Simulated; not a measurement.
**CsCl-type BaCd**

Method: PBEsol, scalar-relativistic; no spin polarisation; PAW, 420 eV, 8×8×8 k-mesh, Gaussian smearing of 0.05 eV; PAW files: the program's generated set soft_2.

```cif
data_structure
_symmetry_space_group_name_H-M 'Pm-3m'
_symmetry_Int_Tables_number 221
_cell_length_a 4.1452
_cell_length_b 4.1452
_cell_length_c 4.1452
_cell_angle_alpha 90.000
_cell_angle_beta 90.000
_cell_angle_gamma 90.000
_cell_volume 71.23
loop_
_atom_site_label
_atom_site_type_symbol
_atom_site_symmetry_multiplicity
_atom_site_Wyckoff_symbol
_atom_site_fract_x
_atom_site_fract_y
_atom_site_fract_z
_atom_site_occupancy
Ba1 Ba 1 a 0.00000 0.00000 0.00000 1
Cd1 Cd 1 b 0.50000 0.50000 0.50000 1
```

This is a trial structure made by placing the elements on a prototype's sites, so it needn't be the stable form.

The cell above was scaled in volume, its shape and atoms being fixed by the lattice's symmetry. Energies are counted from the cell above.

| V (Å³/atom) | ΔE (meV/atom) | P from the stress (GPa) |
| --- | --- | --- |
| 34.188 | 4.11 | 1.01 |
| 34.901 | 0.97 | 0.48 |
| 35.613 | 0.00 | 0.00 |
| 36.325 | 0.95 | -0.43 |
| 37.037 | 3.66 | -0.82 |

Do the energies and the pressures agree? Compare −ΔE/ΔV between neighbouring points (1 meV/Å³ = 0.1602 GPa) with the mean of their pressures.

```json
{"interval (Å³/atom)": "34.19 to 34.90", "−ΔE/ΔV (GPa)": "0.7", "mean P (GPa)": "0.7"}
{"interval (Å³/atom)": "34.90 to 35.61", "−ΔE/ΔV (GPa)": "0.2", "mean P (GPa)": "0.2"}
{"interval (Å³/atom)": "35.61 to 36.33", "−ΔE/ΔV (GPa)": "-0.2", "mean P (GPa)": "-0.2"}
{"interval (Å³/atom)": "36.33 to 37.04", "−ΔE/ΔV (GPa)": "-0.6", "mean P (GPa)": "-0.6"}
```
They differ by 0.04 GPa at most.

What do the two routes give for V0, B0 and B0′?

A third-order Birch–Murnaghan fit of the energies: V0 = 35.61 Å³/atom, B0 = 22 GPa, B0′ = 4.2. A polynomial of P in ln V, with B = −dP/d ln V at P = 0: V0 = 35.61 Å³/atom, B0 = 23 GPa, B0′ = 4.1.

B0·V0 = 21.8 GPa × 35.61 Å³ = 4.84 eV/atom sets the scale: near the minimum ΔE ≈ ½ B0 V0 x², with x = V/V0 − 1, and a pressure of 0.22 GPa squeezes the volume by about 1 %. At the ends of the curve: x = −4.0 % predicts 3.8 meV/atom and the run gives 4.1; x = +4.0 % predicts 3.9 meV/atom and the run gives 3.7. The lopsidedness is anharmonic: atoms resist being pushed together more than being pulled apart.

No spin–orbit coupling, a notable omission for heavy elements. The run is a metal.

Timing: 5 of the runs behind this (PBEsol single point; inputs of 2 atoms) needed 1.7 to 6.3 s of wall time each (median 1.7 s), on 4 threads (processor not recorded). Launch command: `dft run input.yaml --threads 4 --pin off --max-ram 4096MiB --backend cpu --events-out ev --progress --plain --runs-dir out`. The program was a development build.
